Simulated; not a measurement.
# NbW (P-6m2): reference runs

Reference runs on NbW: the cell as given.

All numbers are computed with an electronic-structure code; they aren't measurements. Logs are shortened: lines on timing, memory, paths and dates and some standing lists are left out, and cuts for length are marked.

## 1. The cell of the first run

It takes space group P-6m2 (No. 187, hexagonal). Conventional cell: a = 2.801 Å, b = 2.801 Å, c = 3.993 Å, α = 90.00°, β = 90.00°, γ = 120.00°. Nb (site symmetry -6m2) is surrounded by 6 W at 2.57 Å and 6 Nb at 2.80 Å. W (site symmetry -6m2) is surrounded by 6 Nb at 2.57 Å and 6 W at 2.80 Å.

The cell was built by a generator and needn't be a form met in nature.

## 2. Single point, PBE (as made, not relaxed: species swapped into the GaTc type (P-6m2, No. 187))

input.yaml reads:

```yaml
crystal:
  lattice:
    - [2.80065031, 0.0, 0.0]
    - [-1.40032515, 2.42543431, 0.0]
    - [0.0, 0.0, 3.9932808]
  atoms:
    - { symbol: Nb, position: [0.33333333, 0.66666667, 0.0] }
    - { symbol: W, position: [0.66666667, 0.33333333, 0.5] }
hamiltonian:
  xc: pbe
  pseudopotentials: { kind: paw }
kpoints:
  mp_grid: { grid: [11, 11, 7] }
scf:
  occupations: { method: fermi_dirac, width: 0.05 }
output:
  forces: true
  stress: true
  eigenvalues: true
  write_density: true
  write_potential: true
  elf: true
  volumetric_format: npy
```

Potentials or basis: built-in PAW.

Started as:

```bash
$ dft run input.yaml --threads 2 --pin off --max-ram 5632MiB --backend cpu --events-out ev --progress --plain --runs-dir out
```

What it wrote:

```text
Warning: RAYON_NUM_THREADS=2 ignored (pool sized by the plan → 2); use --threads N
Engine: dft, x86_64-unknown-linux-gnu
Pseudopotentials: kind: paw
Pseudopotential: Nb, paw, valence charge 13, recommended cutoff 420 eV (normal), Nb.paw
Pseudopotential: W, paw, valence charge 14, recommended cutoff 420 eV (normal), W.paw
Functional definition: PBE
  parameter kappa = 0.804
  parameter beta = 0.06672455060314922
  exchange = pbe_x(kappa = kappa, mu = beta*pi^2/3)
  correlation = pbe_c(beta = beta)
Crystal: 2 atoms, lattice volume = 27.126 Å³
Basis set: ecut = 420 eV, 565 PW (Γ), exchange–correlation on 40×40×54 points (8 copies of the dense FFT grid, shifted against one another)
Bands: 18, of which v1, the nominal top of the filled ones, is band 14 counted from 1 (13 counted from 0)
Symmetry: 12 space group operations
Space group: P-6m2 (ITA 187), of the structure as read, at distance tolerance 3.0e-5 Å
k-points: 64 of 847 (time reversal used)
Non-local potential: Nb, projectors of the file, l = 0: 3, l = 1: 2, l = 2: 2, l = 3: 1
Non-local potential: W, projectors of the file, l = 0: 3, l = 1: 2, l = 2: 2, l = 3: 1
PAW form: soft (Blöchl's): semilocal exchange-correlation on the pseudo side does not see the compensation charge
PAW one-centre angular grid: Nb, 590 points (default); XC on 64 Gauss nodes
PAW one-centre angular grid: W, 590 points (default); XC on 64 Gauss nodes
Initial density: superposition of atomic densities (neutral atoms: chi_scale 0, normalization atom), corrected by the library's trained network
Initial wavefunctions: pseudopotential atomic-orbital guess
Functional: x = pbe(κ = 0.804, μ = 0.2195149727645171), c = pbe(β = 0.06672455060314922)
SCF iter   1: F=—  HF=-14934.275848 eV  |F-HF|=—  |Δ(HF+E_count)|=         —  Δρ=1.16e-2  dr2=3.76e-2  ethr=1.77e-3  ⟨swp⟩=5.4  Hψ=5431  notcnv=0
preconditioner: auto → none  [metal: Δε(μ)=0.017 eV  Ē_g=6.214 eV  σ=0.050 eV  W_gap=0.08  n_scr=8 (ndim 8)  ℏωp=23.6 eV  f_vac=0.000  D(μ)=1.37/eV (n_scr^D=8)  sad-step TF]
SCF iter   2: F=—  HF=-14934.270158 eV  |F-HF|=—  |Δ(HF+E_count)|=   5.69e-3  Δρ=7.33e-3  dr2=1.85e-2  ethr=1.39e-4  ⟨swp⟩=1.1  Hψ=1671  notcnv=0
SCF iter   3: F=—  HF=-14934.265822 eV  |F-HF|=—  |Δ(HF+E_count)|=   4.34e-3  Δρ=6.73e-4  dr2=7.98e-5  ethr=6.85e-5  ⟨swp⟩=2.2  Hψ=1728  notcnv=0
SCF iter   4: F=—  HF=-14934.265849 eV  |F-HF|=—  |Δ(HF+E_count)|=   2.73e-5  Δρ=2.22e-4  dr2=2.18e-5  ethr=2.96e-7  ⟨swp⟩=2.0  Hψ=1901  notcnv=0  defer=2
SCF iter   5: F=—  HF=-14934.265845 eV  |F-HF|=—  |Δ(HF+E_count)|=   3.74e-6  Δρ=4.91e-5  dr2=3.96e-7  ethr=8.09e-8  ⟨swp⟩=2.6  Hψ=1759  notcnv=0  defer=2
SCF iter   6: F=-14934.265845 eV  HF=-14934.265845 eV  |F-HF|=2.38e-9  |Δ(HF+E_count)|=   1.14e-8  Δρ=8.98e-6  dr2=1.04e-8  ethr=3.70e-10  ⟨swp⟩=9.8  Hψ=7499  notcnv=0
SCF 1 converged in 6 iterations: F = -14934.265845 eV  dr2 = 1.04e-8
SCF converged after 6 iterations
Free energy (F): -14934.265845 eV
Harris-Foulkes:  -14934.265845 eV  (|F-HF|=2.38e-9)
Internal energy: -14934.253951 eV  (E = F + TS)
E sigma→0 (E₀):  -14934.259898 eV
Entropy (-TS):   -0.011894 eV (-5.947 meV/atom)
Fermi energy:    25.586541 eV
--- Per-component energies (eV) ---
  E_band       = -2.769899
  E_kinetic    = 870.930162
  E_local      = -1037.240721  (includes V_loc(G=0)·N_el)
  E_nonlocal   = 126.577018
  E_hartree    = 367.820762
  E_xc         = -450.263236
  E_vxc        = -462.292087  (∫ρ·V_xc dr)
  E_paw        = -11638.871332  (= ΣΔE_a)
  E_vpaw       = -236.388277  (= ΣTr[D̂ρ^β])
  E_aug_tail   = -0.000060  (compensation charges beyond the density's cutoff)
  E_ewald      = -3173.206544
  E_smearing   = -0.011894  (= −TS)
  E_closure    = 0.000000  (closes the sum)
  Σ components = -14934.265845   (vs F -14934.265845, Δ=0.00e0)
--- Forces (eV/Å), atoms counted from 1 ---
  atom   1  Nb     0.00000000    -0.00000000     0.00000000
  atom   2  W     -0.00000000     0.00000000     0.00000000
  max |Σ_I F_I| component: 3.70e-17 eV/Å
--- Stress (GPa, compression-positive) ---
       82.139512       0.000000       0.000000
        0.000000      82.139512       0.000000
        0.000000       0.000000      95.624115
  P = ⅓ Tr σ = 86.6344 GPa (866.344 kbar)
--- Band table (eV; the first three rows and the last of 64) ---
  k-point 0: bands = ["-47.5054", "-28.5212", "-12.3105", "-11.4163", "-11.4163", "-4.4754", "-3.8547", "-3.8547", "17.0716", "19.6318", "24.5608", "24.5608", "26.0066", "26.0066", "26.3409", "26.3409", "26.9129", "29.8267"]
  k-point 1: bands = ["-47.5051", "-28.5266", "-12.2571", "-11.4147", "-11.4147", "-4.5719", "-3.8580", "-3.8580", "17.3830", "19.8186", "24.2075", "24.2075", "25.8462", "25.8462", "26.6484", "26.8561", "26.8561", "29.0162"]
  k-point 2: bands = ["-47.5044", "-28.5389", "-12.1335", "-11.4110", "-11.4110", "-4.7907", "-3.8654", "-3.8654", "18.1673", "20.3258", "23.8734", "23.8734", "25.0806", "25.0806", "25.9620", "27.3349", "28.3014", "28.3014"]
  k-point 63: bands = ["-47.3950", "-28.2052", "-12.3716", "-12.1126", "-12.0131", "-5.1421", "-4.7963", "-4.4373", "21.3069", "21.9890", "22.4694", "22.8846", "24.5747", "25.2274", "27.0714", "27.7627", "30.2266", "30.8397"]
```

It took 3.6 s on 2 threads of Intel Xeon at 2.50GHz (Skylake/Cascade Lake), shared host; peak memory 0.36 GiB.

Results:

```yaml
Free_energy: -14934.2658 eV
Pressure: 86.6 GPa
Band_gap_on_the_k_mesh: none (metal or under the smearing width)
```

Caveat: the pressure on the cell as given is tens of GPa.
